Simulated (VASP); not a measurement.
# Zr: convergence, self-consistent run

Zr, I4/mmm (no. 139), 1 atom in the cell. LDA, spin-orbit coupling; PAW potentials Zr_sv (LDA set). VASP 6.6.1.

Wanted: energy within 2 meV/atom.

What the run is for: energy.

POSCAR:
```
Zr
1.0
   -1.8100000000      1.8100000000      1.8371500000
    1.8100000000     -1.8100000000      1.8371500000
    1.8100000000      1.8100000000     -1.8371500000
Zr
1
Direct
    0.0000000000      0.0000000000      0.0000000000
```

The series start from Plane-wave cutoff (eV): 300; Smearing width (eV): 0.1; k-point mesh: 14 × 14 × 14; Precision mode (PREC): Accurate; Highest l that the mixer handles (LMAXMIX): 4; Support grid and gradient cutoff: ADDGRID=False GGA_COMPAT=False. Each series keeps the choices made before it, and each single choice may use up half of a tolerance.

## Plane-wave cutoff (eV)

| Plane-wave cutoff (eV) | Energy less reference (meV/atom) | SCF iterations | Time (s) |
|---|---|---|---|
| 230 | 16.1 | 13 | 51 |
| 260 | 7.7 | 12 | 102 |
| 300 | 7.1 | 12 | 116 |
| 340 | 5.2 | 12 | 139 |
| 410 | 0.5 | 12 | 184 |
| 510 (reference) | 0.0 | 12 | 167 |

## Smearing width (eV)

| Smearing width (eV) | Energy less reference (meV/atom) | SCF iterations | Time (s) |
|---|---|---|---|
| 0.4 | 3.1 | 12 | 149 |
| 0.3 | 2.1 | 12 | 145 |
| 0.2 | 0.6 | 12 | 151 |
| 0.15 | 0.0 | 12 | 168 |
| 0.1 | -0.1 | 12 | 184 |
| 0.05 (reference) | 0.0 | 12 | 151 |

These runs use the 14 × 14 × 14 mesh, and narrower widths need denser meshes.

## k-point mesh

| k-point mesh | Energy less reference (meV/atom) | SCF iterations | Time (s) |
|---|---|---|---|
| 5 × 5 × 5 | -54.2 | 12 | 15 |
| 6 × 6 × 6 | 10.5 | 12 | 21 |
| 8 × 8 × 8 | 3.1 | 12 | 39 |
| 9 × 9 × 9 | 1.8 | 12 | 49 |
| 12 × 12 × 12 | 0.1 | 12 | 105 |
| 14 × 14 × 14 | 0.0 | 12 | 151 |
| 17 × 17 × 17 | 0.1 | 12 | 271 |
| 20 × 20 × 20 (reference) | 0.0 | 12 | 419 |

## Precision mode (PREC)

| Precision mode (PREC) | Energy less reference (meV/atom) | SCF iterations | Time (s) |
|---|---|---|---|
| SingleN | 0.1 | 12 | 35 |
| Normal | 0.0 | 12 | 36 |
| Accurate (reference) | 0.0 | 12 | 105 |

## Highest l that the mixer handles (LMAXMIX)

| Highest l that the mixer handles (LMAXMIX) | Energy less reference (meV/atom) | SCF iterations | Time (s) |
|---|---|---|---|
| 4 | 0.0 | 12 | 35 |
| 2 | 0.0 | 12 | 41 |
| 6 | 0.0 | 12 | 38 |

## Support grid and gradient cutoff

| Support grid and gradient cutoff | Energy less reference (meV/atom) | SCF iterations | Time (s) |
|---|---|---|---|
| ADDGRID=False GGA_COMPAT=False | 0.0 | 12 | 35 |
| ADDGRID=True GGA_COMPAT=False | 0.0 | 12 | 38 |
| ADDGRID=False GGA_COMPAT=True | 0.0 | 12 | 37 |

## Question

The rows run from the loosest to the tightest (no order: highest l that the mixer handles, support grid and gradient cutoff). For each series: choose the loosest value from which every tighter one stays within half of the tolerance; where there is no order, keep the first row unless others stay within half of the tolerance and take at least 30 % less time, and then take the fastest.

## Answer

- Plane-wave cutoff (eV): 410
- Smearing width (eV): 0.2
- k-point mesh: 12 × 12 × 12
- Precision mode (PREC): SingleN
- Highest l that the mixer handles (LMAXMIX): 4
- Support grid and gradient cutoff: ADDGRID=False GGA_COMPAT=False

## All choices together

| Input | Energy less reference (meV/atom) | Time (s) |
|---|---|---|
| the program's defaults (naive) | -34.8 | 4.8 |
| chosen settings | 0.9 | 35 |
| reference settings throughout | 0.0 | 470 |

The tolerance is met.

## The input

INCAR:
```
GGA = CA ; LSORBIT = T
MAGMOM = 0 0 0 ; LORBIT = 11
ISMEAR = 1 ; SIGMA = 0.2
LWAVE = F ; LCHARG = F
ISIF = 2 ; PREC = SingleN
LASPH = T ; LREAL = F
ALGO = Normal ; EDIFF = 1E-6
NELM = 200 ; GGA_COMPAT = F
ENCUT = 410 ; LMAXMIX = 4
ADDGRID = F
```

KPOINTS:
```
Automatic mesh
0
Gamma
  12 12 12
  0 0 0
```

Commands:
```
cat potpaw_LDA.64/Zr_sv/POTCAR > POTCAR
mpirun -np 1 vasp_ncl > vasp.out
```

The chosen input took VASP 6.6.1 35 s on 1 core (Intel Xeon Platinum 8259CL @ 2.50GHz (Skylake/Cascade Lake)), a shared host.

## An input that fails: spin-orbit coupling in the collinear program

What the run shows: ERROR: Noncollinear calculations require that VASP is compiled without the flag -DNGXhalf and-DNGZhalf. You probably tried to run a noncollinear calculation (LNONCOLLINEAR=T) with the executable vasp_std. Use vasp_ncl ….

Changes against the starting input:
```
- NELM = 200
+ NELM = 71
- vasp_ncl
+ vasp_std
```
